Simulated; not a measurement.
**Na3N, one cell by several methods**

```
N Na
1.0
     0.00000    3.14239    3.14239
     3.14239    0.00000    3.14239
     3.14239    3.14239    0.00000
N Na
1 3
Direct
  0.00000 0.00000 0.00000
  0.50000 0.50000 0.50000
  0.25000 0.25000 0.25000
  0.75000 0.75000 0.75000
```

Atom numbers follow the list: N1, Na2, Na3, Na4.

The cell was built from the D03 type and relaxed in the same program, and has space group Fm-3m; it needn't be a known or the stable phase.

Levels of theory: DFT, PBE, PAW with the program's default frozen-core files, scalar-relativistic; DFT, PBE, all-electron PAW with datasets made for the crystal, scalar-relativistic; DFT, PBE, all-electron LAPW, scalar-relativistic.

For PAW: a Γ-centred 9×9×9 k mesh, Fermi–Dirac smearing of 0.03 eV, cutoff 420 eV, no spin polarisation. The crystal-made all-electron datasets (AE datasets) take a cutoff of 180 eV at this cell. LAPW targets a basis error of 0.5 meV/atom. The runs share mesh, smearing and spin set-up. Plane-wave (PAW) pressures include the program's estimate of the Pulay term.

Stress and pressure are positive in compression.

Levels count from the Fermi level.

| quantity | PAW | AE datasets | LAPW |
| --- | --- | --- | --- |
| pressure (GPa) | 0.00 | 0.01 | 0.01 |
| highest filled level at X (eV) | -0.614 | -0.613 | -0.613 |
| lowest empty level at X (eV) | 1.929 | 1.931 | 1.930 |
| highest filled level at U (eV) | -0.497 | -0.497 | -0.497 |
| lowest empty level at U (eV) | 2.787 | 2.789 | 2.788 |
| highest filled level at L (eV) | -0.253 | -0.254 | -0.254 |
| lowest empty level at L (eV) | 2.485 | 2.488 | 2.488 |

PAW's pressure differs from the LAPW value by about 0.01 GPa or less.

Time and hardware: 3 timed runs behind this (inputs of 4 atoms) took 11 to 20 s of wall time each, on one thread (processor not recorded). The program was a development build.
